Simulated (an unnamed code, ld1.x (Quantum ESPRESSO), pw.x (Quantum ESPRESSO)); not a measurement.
**From atom to crystal: PAW potential for Os (Z = 76)**

osmium (Os), PAW, made with ld1.x (Quantum ESPRESSO) 7.5 (PBEsol, scalar-relativistic). Core [Kr] 4d10 4f14 5s2, reference 5p6 5d6 6s2 6p0. Waves: 6s (bound): rcut 2.40, rcutus 2.75 bohr; 6s channel at 0.45 Ry: rcut 2.40, rcutus 2.75 bohr; 5p (bound): rcut 1.55, rcutus 1.60 bohr; 6p (bound, empty): rcut 1.55, rcutus 1.60 bohr; 5d (bound): rcut 2.05, rcutus 2.30 bohr; 5d channel at 1.9 Ry: rcut 2.05, rcutus 2.30 bohr; 5f channel at -0.1 Ry: rcut 1.60, rcutus 2.20 bohr; 5f channel at 0.3 Ry: rcut 1.60, rcutus 2.20 bohr. Local part: all-electron potential smoothed inside 2.75 bohr (lloc = -2). Core correction: Bessel-smoothed model core, default radius (core density twice the valence density). Augmentation charge: PSQ, inside the norm-conserving radii.

Atomic tests: cutoffs needed: 35 Ry and 60 Ry (the cutoffs (Ry, on a coarse ladder) from which the occupation-weighted sum of valence levels, in a spherical-Bessel basis at the reference potential, stays within 10 and 1 mRy of its value at 400 Ry); ghost test: no extra level below or beside the all-electron valence levels (s, p, d, f tested) (spherical-Bessel basis up to 400 Ry, 20 bohr box); configuration tests: test run stopped at test 7 of 7 (negative rho).

Crystal test: bcc Os in pw.x 7.5, no spin, 15³ k-points, Fermi–Dirac smearing 0.01 Ry, cutoffs 75/600 Ry. The lattice is a test structure that the element need not adopt, and mesh and smearing are coarse.

pw.x input:

```
&control
  calculation='scf', prefix='x', pseudo_dir='./', outdir='./tmp', tstress=.true., disk_io='none'
/
&system
  ibrav=0, nat=1, ntyp=1, ecutwfc=75, ecutrho=600, nbnd=15,
  occupations='smearing', smearing='fd', degauss=0.01
/
&electrons
  conv_thr=1e-09, mixing_beta=0.4, electron_maxstep=70
/
ATOMIC_SPECIES
Os 1.0 Os.UPF
CELL_PARAMETERS angstrom
  -1.53077182 1.53077182 1.53077182
  1.53077182 -1.53077182 1.53077182
  1.53077182 1.53077182 -1.53077182
ATOMIC_POSITIONS crystal
Os 0.0000 0.0000 0.0000
K_POINTS automatic
15 15 15 0 0 0
```

```bash
pw.x < Os.scf.in > Os.scf.out
```

How does the run end?

It converges; the pressure is 3.24 GPa against 0.50 GPa from all-electron LAPW. The largest radius (2.75 bohr) exceeds half the bond length (2.51 bohr), so the spheres overlap, which is one possible source of error among others. Atomic configuration tests: test run stopped at test 7 of 7 (negative rho). The log shows:

```
     Exchange-correlation= SLA  PW   PSX  PSC
     number of k points=   120  Fermi-Dirac smearing, width (Ry)=  0.0100
     iteration #  1     ecut=    75.00 Ry     beta= 0.40
     total energy              =    -774.77665050 Ry
     estimated scf accuracy    <       0.02920051 Ry
     iteration #  2     ecut=    75.00 Ry     beta= 0.40
     total energy              =    -774.78269195 Ry
     estimated scf accuracy    <       0.00604943 Ry
     iteration #  3     ecut=    75.00 Ry     beta= 0.40
     negative rho (up, down):  6.665E-07 0.000E+00
     total energy              =    -774.78486490 Ry
     estimated scf accuracy    <       0.00300443 Ry
     iteration #  4     ecut=    75.00 Ry     beta= 0.40
     total energy              =    -774.78493592 Ry
     estimated scf accuracy    <       0.00004432 Ry
     iteration #  5     ecut=    75.00 Ry     beta= 0.40
     total energy              =    -774.78496069 Ry
     estimated scf accuracy    <       0.00000722 Ry
     iteration #  6     ecut=    75.00 Ry     beta= 0.40
     total energy              =    -774.78496115 Ry
     estimated scf accuracy    <       0.00000005 Ry
     iteration #  7     ecut=    75.00 Ry     beta= 0.40
     total energy              =    -774.78496125 Ry
     estimated scf accuracy    <          2.1E-09 Ry
     iteration #  8     ecut=    75.00 Ry     beta= 0.40
     the Fermi energy is    22.3490 ev
!    total energy              =    -774.78496125 Ry
     estimated scf accuracy    <          7.9E-11 Ry
     smearing contrib. (-TS)   =      -0.00600878 Ry
     The total energy is F=E-TS. E is the sum of the following terms:
     one-electron contribution =       3.76901183 Ry
     hartree contribution      =      22.42136964 Ry
     xc contribution           =    -114.80320377 Ry
     ewald contribution        =    -123.28966302 Ry
     one-center paw contrib.   =    -562.87646715 Ry
     convergence has been achieved in   8 iterations
          total   stress  (Ry/bohr**3)                   (kbar)     P=       32.38
     Message from routine punch:
     Nothing written, as per user request (disk_io='none')
```

Cost: one of the runs behind this took 2.2 s of wall time on one thread of Arm Neoverse V2. The machine was shared with other jobs.
